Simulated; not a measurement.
# Ti3Hg (Pm-3m): test of the smearing width in Python

How much does the smearing width move the energy of Ti3Hg (Pm-3m)? Aim: a test of the smearing width, for Ti3Hg (Pm-3m), run from a script.

Computed with the Python package of the program. Level of theory: DFT PBE, plane waves, PAW.

### 1 The system

The structure is cubic, space group Pm-3m (No. 221). Conventional cell: a = 4.165 Å, b = 4.165 Å, c = 4.165 Å, α = 90.00°, β = 90.00°, γ = 90.00°. Ti (site symmetry 4/mmm) has 8 Ti at 2.95 Å and 4 Hg at 2.95 Å as nearest neighbours. Around Hg (site symmetry m-3m) lie 12 Ti at 2.95 Å.

ti3hg.vasp, read by the script:

```text
Ti3Hg
1.0
   4.16540000    0.00000000    0.00000000
   0.00000000    4.16540000    0.00000000
   0.00000000    0.00000000    4.16540000
Ti Hg
3 1
Direct
   0.00000000    0.50000000    0.50000000
   0.50000000    0.00000000    0.50000000
   0.50000000    0.50000000    0.00000000
   0.00000000    0.00000000    0.00000000
```

### 2 The script

ti3hg_smear.py

```python
# -*- coding: utf-8 -*-
"""How the energy of Ti3Hg depends on the smearing."""

import warnings

import dft
from ase.io import read
from tabulate import tabulate

warnings.simplefilter("ignore", dft.DeckWarning)

atoms = read("ti3hg.vasp", format="vasp")
ti3hg = dft.Crystal.from_ase(atoms)

calc = (
    ti3hg.calculation()
    .functional("pbe")
    .kpoints(length=20)
    .stress()
)

rows = []
for value in [0.5, 0.3, 0.2, 0.1]:
    summary = calc.occupations("cold", width=value).run(threads=1).report
    rows.append((value, summary["free_energy_ev"] / len(summary["lattice"]["sites"]), summary["n_iterations"], sum(summary["stress_gpa"][i][i] for i in range(3)) / 3, summary["n_kpoints"]))

print(tabulate(rows, headers=["width (eV)", "F/atom (eV)", "iterations", "P (GPa)", "k-points"], floatfmt=".4f", tablefmt="github"))

# the last row is the reference
for row in rows[:-1]:
    shift = 1000 * (row[1] - rows[-1][1])
    print(f"{row[0]}: {shift:+.2f} meV/atom" + ("  (within 2 meV)" if abs(shift) < 2 else ""))
```

### 3 The run

The run is started by

```console
python ti3hg_smear.py
```

The log of the run:

```text
|   width (eV) |   F/atom (eV) |   iterations |   P (GPa) |   k-points |
|--------------|---------------|--------------|-----------|------------|
|       0.5000 |    -5328.1539 |            6 |   -2.2932 |         10 |
|       0.3000 |    -5328.1546 |            6 |   -2.4270 |         10 |
|       0.2000 |    -5328.1568 |            6 |   -2.4239 |         10 |
|       0.1000 |    -5328.1579 |            6 |   -2.3876 |         10 |
0.5: +3.98 meV/atom
0.3: +3.25 meV/atom
0.2: +1.02 meV/atom  (within 2 meV)
```

Run time: 7.1 s. Hardware: 1 thread, shared host.

Lines on the test bed's own set-up are left out of the output.

A comment line of the script is reworded here; the code is as run.

### 4 The engine's runs

From the records of these 4 runs:

```csv
run,width (eV),energy from run 4 (meV/atom),the same at zero width (meV/atom),pressure (GPa),SCF cycles,CPU time (s)
1,0.5,3.98,5.82,-2.29,6,1.4
2,0.3,3.25,1.73,-2.43,6,1.2
3,0.2,1.02,0.30,-2.42,6,1.4
4,0.1,0.00,0.00,-2.39,6,1.3
```

Energies are free energies F = E - TS of the smeared occupations. 

### 5 Summary of results

| quantity | value |
| --- | --- |
| runs compared | 4 |
| last run but one, from the last | +1.02 meV/atom |
| within 5 meV/atom of the last run from | 0.5 |

Going from 0.1 to 0.5 eV changes F by +4.0 meV an atom. This scheme is built to cancel the term in the square of the width, so the shifts stay small and are partly the mesh's error. The pressure moves from -2.39 to -2.29 GPa. What to keep in mind:
- No spin polarisation was allowed.
- The mesh is modest for a metal, so energies can be off by several to tens of meV an atom and pressures by half a GPa or more; differences at equal mesh fare better.
- The narrowest width needs the finest mesh, so the last row is no converged reference.
- Pressure is positive in compression.
- Spin-orbit coupling, which matters for elements this heavy, is left out.
